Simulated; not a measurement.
Computed with DFT PBE, scalar-relativistic, plane waves, PAW. Cutoff 420 eV, Γ-centred meshes of about 0.25 Å⁻¹ or finer for metals and 0.3 Å⁻¹ for insulators (2π included), Gaussian smearing. No spin polarisation.

All energies are static (0 K, no zero-point motion).

Two relaxed structures of Te2Mo2Pt:

A.

```
Te Mo Pt
1.0
     4.08454    0.00000    0.00000
    -2.04227    3.53731    0.00000
     0.00000    0.00000    8.97185
Te Mo Pt
2 2 1
Cartesian
  2.0423 1.1791 7.2284
  2.0423 1.1791 1.7434
  0.0000 0.0000 3.2496
  0.0000 0.0000 5.7223
  2.0423 1.1791 4.4859
```

B.

```
Te Mo Pt
1.0
     4.46444    0.00000    0.00000
    -2.23222    3.86632    0.00000
     0.00000    0.00000    7.64882
Te Mo Pt
2 2 1
Cartesian
  0.0000 2.5775 5.6048
  2.2322 1.2888 2.0440
  0.0000 2.5775 0.6629
  2.2322 1.2888 6.9859
  0.0000 0.0000 0.0000
```

**Question.** Which is lower in energy, and by how much?

**Answer.** A is lower, by 44 meV/atom. A has space group P-6m2 (No. 187), 25.9 Å³/atom and no gap on its mesh; B has space group P-3m1 (No. 164), 26.4 Å³/atom and no gap. Counting Te atoms around Mo and Pt (those within 1.25 times the shortest such distance or 1.15 times the sum of covalent radii, 1.27 where that leaves under three; the shortest distance is added where it exceeds 1.18 times the sum of covalent radii), A has Mo 3, Pt 2 and B has Mo 4, Pt 6 from 3.3 Å. Even the lower one lies +0.07 eV/atom against the reference forms of the elements (uncorrected), so neither is stable at this level. Both come from trial cells of a structure search.

No dispersion correction is applied, so the spacing and binding between layers, chains or molecules are poorly described (P-3m1), and this can change margins and order among such cells. Spin–orbit coupling, which can matter for Pt and Te, is left out. Trial moments fell under 0.15 μB along the way in P-6m2 and P-3m1; another start might hold them. Cells relaxed within their symmetry can be saddle points.

Wall-clock times, where recorded: PBE single point (2 runs, 5 atoms), 28 to 34 s each on one thread; PBE cell relaxation (2 runs, 5 atoms), 2.8 to 2.9 min each on one thread; PBE phonon run, 9.3 min on 3 threads. They ran on Arm Neoverse V2. Launch command of the longest: `dft run input.yaml --threads 3 --pin off --max-ram 7680MiB --backend cpu --events-out ev --progress --plain --runs-dir out`. Each time covers all that its run computed. The hosts were shared, so the times are rough. The program was a development build.
